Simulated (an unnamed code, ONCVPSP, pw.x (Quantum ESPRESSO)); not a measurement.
## pw.x on fcc H: one setting changed

Potential: optimised norm-conserving Vanderbilt (ONCV), ONCVPSP 4.0.1.1 (patched build), LDA (Perdew-Wang 92); core none, reference 1s1; waves: 1s: rc 1.58 bohr, ncon 4, nbas 8, qcut 5.7 1/bohr, 2 projectors, debl 3.8 Ha; p scattering state at 0.26 Ha: rc 1.20 bohr, ncon 4, nbas 8, qcut 6.7 1/bohr, 2 projectors, debl 2.9 Ha; local part: polynomial inside 0.90 bohr (lpopt 5, dvloc0 3 Ha); core correction: none.

The reference run (k-mesh 18³, cutoffs 35/140 Ry, Fermi–Dirac 0.01 Ry, mixing_beta 0.4, conv_thr 1e-9, no spin) gives 0.10 GPa at 2.915 Å³/atom, where all-electron LAPW gives -0.13 GPa. This run, with its own iteration cap, changes input_dft to sla+noc, a wrong or extreme entry chosen on purpose.

```
&control
  calculation='scf', prefix='x', pseudo_dir='./', outdir='./tmp', tstress=.true., disk_io='none'
/
&system
  ibrav=0, nat=1, ntyp=1, ecutwfc=35, ecutrho=140, nbnd=7,
  occupations='smearing', smearing='fd', degauss=0.01, input_dft='sla+noc'
/
&electrons
  conv_thr=1e-09, mixing_beta=0.4, electron_maxstep=70
/
ATOMIC_SPECIES
H 1.0 H.UPF
CELL_PARAMETERS angstrom
  0.00000000 1.13379931 1.13379931
  1.13379931 0.00000000 1.13379931
  1.13379931 1.13379931 0.00000000
ATOMIC_POSITIONS crystal
H 0.0000 0.0000 0.0000
K_POINTS automatic
18 18 18 0 0 0
```

```bash
pw.x < H.scf.in > H.scf.out
```

Question: How does the run end?

Answer: It converges in 4 iterations; the free energy moves by +1.33 eV/atom and the pressure by +9.62 GPa. The functional is no longer that of the file, so the result is not meaningful.

```
Exchange-correlation= SLA+NOC
     Message from routine setup:
     using ibrav=0 with symmetry is DISCOURAGED, use correct ibrav instead
     lattice parameter (alat)  =       3.0301  a.u.
     unit-cell volume          =      19.6714 (a.u.)^3
     number of electrons       =         1.00
     number of Kohn-Sham states=            7
     kinetic-energy cutoff     =      35.0000  Ry
     charge density cutoff     =     140.0000  Ry
     scf convergence threshold =      1.0E-09
     Exchange-correlation= SLA+NOC
     number of k points=   195  Fermi-Dirac smearing, width (Ry)=  0.0100
     iteration #  1     ecut=    35.00 Ry     beta= 0.40
     total energy              =      -0.97206690 Ry
     estimated scf accuracy    <       0.00001829 Ry
     iteration #  2     ecut=    35.00 Ry     beta= 0.40
     total energy              =      -0.97206895 Ry
     estimated scf accuracy    <       0.00000665 Ry
     iteration #  3     ecut=    35.00 Ry     beta= 0.40
     total energy              =      -0.97206901 Ry
     estimated scf accuracy    <          1.0E-09 Ry
     iteration #  4     ecut=    35.00 Ry     beta= 0.40
     the Fermi energy is     5.5717 ev
!    total energy              =      -0.97206901 Ry
     estimated scf accuracy    <          4.3E-12 Ry
     smearing contrib. (-TS)   =      -0.00044521 Ry
     The total energy is F=E-TS. E is the sum of the following terms:
     one-electron contribution =       0.64807436 Ry
     hartree contribution      =       0.01451601 Ry
     xc contribution           =      -0.56426967 Ry
     ewald contribution        =      -1.06994450 Ry
     convergence has been achieved in   4 iterations
          total   stress  (Ry/bohr**3)                   (kbar)     P=       97.16
     Message from routine punch:
     Nothing written, as per user request (disk_io='none')
```

The run took about 1 s on one core of a shared host (Intel(R) Xeon(R) 6975P-C, 192 threads, 1488 GiB, load 28).

The version of Quantum ESPRESSO was 7.5.
